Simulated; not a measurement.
This guess for Nb2O5 is about to be relaxed.

```cif
data_structure
_symmetry_space_group_name_H-M 'I422'
_symmetry_Int_Tables_number 97
_cell_length_a 5.9941
_cell_length_b 5.9941
_cell_length_c 10.3262
_cell_angle_alpha 90.000
_cell_angle_beta 90.000
_cell_angle_gamma 90.000
_cell_volume 371.01
loop_
_atom_site_label
_atom_site_type_symbol
_atom_site_symmetry_multiplicity
_atom_site_Wyckoff_symbol
_atom_site_fract_x
_atom_site_fract_y
_atom_site_fract_z
_atom_site_occupancy
Nb1 Nb 4 e 0.00000 0.00000 0.29191 1
O1 O 8 j 0.79129 0.70871 0.25000 1
O2 O 2 b 0.50000 0.50000 0.00000 1
```

Theory: DFT PBE, scalar-relativistic, plane waves, PAW. Cutoff 420 eV, Gaussian smearing, Γ-centred meshes. Cell and atoms relax first on a coarse mesh and then on a converged one. In between, the cell is made exact in the group found at 0.06 Å. The steps can't lower the symmetry of their start. No spin polarisation.

A guess keeps its type if space group and coordination stay and the shape of the cell changes little (axis ratios within about 15 %, angles within 6°); the volume may change.

Problem. Does it keep its structure type, or change into something else?

Solution. It keeps its type. The symmetry stays I422 (No. 97). The volume per atom shrinks by 29.2 %, from 26.5 to 18.8 Å³. The shortest distance goes from 2.15 Å (Nb–O) to 1.90 Å (Nb–O). The ratio c/a of the conventional cell changes by a factor of 1.08. Counting neighbours within 15 % of an atom's shortest distance, the start has Nb 5, O 2 and the end Nb 5, O 2.

The last run used an 8×8×8 mesh for its 7-atom cell and Gaussian smearing of 0.02 eV. A later test with randomly moved atoms led to a structure 67 meV/atom lower, so this end is a saddle point or a shallow minimum.

Wall-clock times with 7 atoms in the input, where recorded: PBE single point, 6.8 s; PBE cell relaxation (3 runs), 26 s to 2.9 min each. They ran on one thread of Arm Neoverse V1. Launch command: `dft run input.yaml --threads 1 --pin off --max-ram 2560MiB --backend cpu --events-out ev --progress --plain --runs-dir out`. The times give a sense of scale, and aren't a controlled comparison. The hosts were shared, and the program was a development build.
